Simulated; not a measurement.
## Charge transition levels of As started in the widest void in zincblende GaAs

Supercell of 65 atoms (a = 11.320 Å, b = 11.320 Å, c = 11.320 Å, α = 90.00°, β = 90.00°, γ = 90.00°), the single k point (¼, ¼, ¼) without its symmetry partners, the program with PAW and plane waves, without spin–orbit coupling. Each charge state was relaxed with PBEsol; where several starts ran, each row takes the lowest. The valence top and gap of the host come from its small cell on a dense mesh, with the band extrema sought between the mesh points, lined up by the mean potential. Energies hold the monopole and alignment terms (assumed dielectric constant 12.9) and put the Fermi level at the host's valence top.

PBEsol (host gap 0.42 eV):

| charge | energy less that of q = +1 (eV) | moment (μB) | nearest atoms to the placed atom or the middle of the vacant sites (Å) |
| --- | --- | --- | --- |
| +1 | 0.000 | 0 (no spin) | As 2.49, As 2.49, As 2.49, Ga 2.59 |
| 0 | 0.170 | 1.0 | Ga 2.36, As 2.46, Ga 2.61, Ga 2.63 |
| −1* | 0.840 | 0 (no spin) | Ga 2.32, Ga 2.55, Ga 2.56, As 2.57 |
| −2* | 2.258 | 0.8 | Ga 2.32, Ga 2.55, As 2.57, Ga 2.57 |
| −3* | 3.887 | 0 (no spin) | Ga 2.32, Ga 2.56, As 2.56, Ga 2.57 |

Q: Where do the PBEsol transition levels lie? A level (q/q′) is [E(q′) − E(q)]/(q − q′).

A: Among the charges computed, from the valence top: (+1/0) at 0.17 eV; (0/−1) at 0.67 eV (with a starred state), above the gap; (−1/−2) at 1.42 eV (with a starred state), above the gap; (−2/−3) at 1.63 eV (with a starred state), above the gap.

* the charge sits partly or wholly in a band of the host, so this cell can't place a level with this state, and a match or miss with it says little.

A level within a few tenths of an eV of an edge may be shallow, or near the edge only because that functional's gap is too small. A cell of this size at one k point can't place a shallow carrier.

Each state relaxed from few starts and may have missed a lower structure; the structure can change with the charge, also beyond the atoms listed.

The alignment term reaches 0.65 eV here, and the levels are uncertain by a good part of that.

By PBEsol the host's top filled band at this k point lies 0.24 eV below the valence top and its lowest empty band 0.61 eV above the conduction edge. A charge in those bands shifts the levels by as much, and the point-charge term doesn't apply to it.

A level outside the gap means that one of its two charge states isn't stable for a Fermi level in the gap, in this cell.

The added arsenic bonds differently in the two charge states that can be compared. In the positive state its closest neighbours are three As atoms at 2.49 Å, a length typical of As–As single bonds. In the neutral state one As contact of this kind remains among the listed neighbours, beside a short Ga contact at 2.36 Å. Arsenic can bond to either sublattice, and removing an electron probably empties a non-bonding or antibonding As p state, which would favour As–As bonding. The neutral moment of 1.0 μB fits the odd electron count but doesn't show where the unpaired electron resides.

The (+1/0) level suggests donor behaviour, but it lies too close to the valence top to establish a deep donor. The host gap is far below the known gap of GaAs, as expected of a semilocal functional, so the level's position within the real gap remains open. The negative states give no sound evidence of acceptor behaviour. Charges above +1 weren't computed, so the stable state in p-type material is also undetermined.

Wall time of the runs, where recorded: PBEsol single point (3 runs, 2 to 4 atoms), 1.6 to 8.4 s each on 2 to 8 threads, plus one NVIDIA GB300 GPU for one of the runs; PBEsol relaxation (5 runs, 65 atoms), 11 to 41 s each on one NVIDIA GB200 or GB300 GPU, with 8 threads. They ran on 2 to 8 threads of Arm Neoverse V2 (where recorded), plus one NVIDIA GB200 or GB300 GPU for 6 of the runs. Launch command of the longest: `dft run in.yaml --threads 8 --pin off --max-ram 118750MiB --runs-dir r --events-out ev --progress --plain --backend cuda --devices 0,`. Each time covers all that its run computed. Some machines were shared with other jobs. The program was a development build.
